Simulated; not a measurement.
All numbers below come from DFT PBE, scalar-relativistic, plane waves, PAW. All cells share a 420 eV cutoff and Γ-centred k meshes spaced at most about 0.3 Å⁻¹ (about 0.25 or finer for metals, 2π included). No spin polarisation.

Each guess is relaxed in cell and atoms at zero pressure, on a coarse mesh first where it starts far from rest and then on a converged one. The steps can't lower the symmetry of the start, but it can rise. Energies are static (0 K, no zero-point motion).

Two unrelaxed guesses for InTe4:

A.

```yaml
crystal:
  lattice:
    - [4.38198, 0.00000, 0.00000]
    - [0.00000, 4.38198, 0.00000]
    - [0.00000, 0.00000, 8.85319]
  atoms:
    - { symbol: In, position: [0.50000, 0.50000, 0.50000] }
    - { symbol: Te, position: [0.50000, 0.50000, 0.86719] }
    - { symbol: Te, position: [0.50000, 0.50000, 0.13281] }
    - { symbol: Te, position: [0.00000, 0.00000, 0.15031] }
    - { symbol: Te, position: [0.00000, 0.00000, 0.84969] }
```

B.

```yaml
crystal:
  lattice:
    - [-3.39133, 3.39133, 3.39133]
    - [3.39133, -3.39133, 3.39133]
    - [3.39133, 3.39133, -3.39133]
  atoms:
    - { symbol: In, position: [0.00000, 0.00000, 0.00000] }
    - { symbol: Te, position: [0.50000, 0.50000, 0.50000] }
    - { symbol: Te, position: [0.50000, 0.00000, 0.00000] }
    - { symbol: Te, position: [0.00000, 0.00000, 0.50000] }
    - { symbol: Te, position: [0.00000, 0.50000, 0.00000] }
```

**Question.** Which guess leads to the lower structure, and by how much?

**Answer.** A ends lower, by 181 meV/atom. A: P4/mmm at 34.0 Å³/atom → P4/mmm at 40.8 Å³/atom; B: Im-3m at 31.2 Å³/atom → Im-3m at 34.8 Å³/atom. Counting Te atoms around In (those within 1.25 times the shortest such distance or 1.15 times the sum of covalent radii; a plus sign parts nearer from farther groups; the shortest distance is added where it is long for a bond), the end of A has In 2+8 from 3.4 Å and the end of B has In 8. End of A. Conventional cell: a = 4.239 Å, c = 11.344 Å. In has 2 Te at 3.35 Å, 8 Te at 4.02 Å and 4 In at 4.24 Å; around Te on its first site lie 4 Te at 3.07 Å and 1 In at 3.35 Å; Te on its second site has 4 Te at 3.07 Å and 4 In at 4.02 Å. End of B. Conventional cell: a = 7.033 Å. Around In lie 8 Te at 3.05 Å; Te has 2 In at 3.05 Å and 6 Te at 3.52 Å.

Ends held by symmetry can be saddle points. Neither end is the lowest form computed: that has space group R-3m (No. 166) and lies 149 meV/atom below the better end. Even the lowest of the cells shown lies +0.07 eV/atom against the elements. Weakly bound directions are ill-defined at this level, which has no dispersion term (P4/mmm), and this can change margins and order among such cells. Spin–orbit coupling, which can matter for Te, is left out. In Im-3m, P4/mmm an odd number of electrons in the primitive cell allows no gap without spin; a larger cell or a magnetic state could open one. Some types were kept out of the candidates beforehand, so the set may lack a known form.
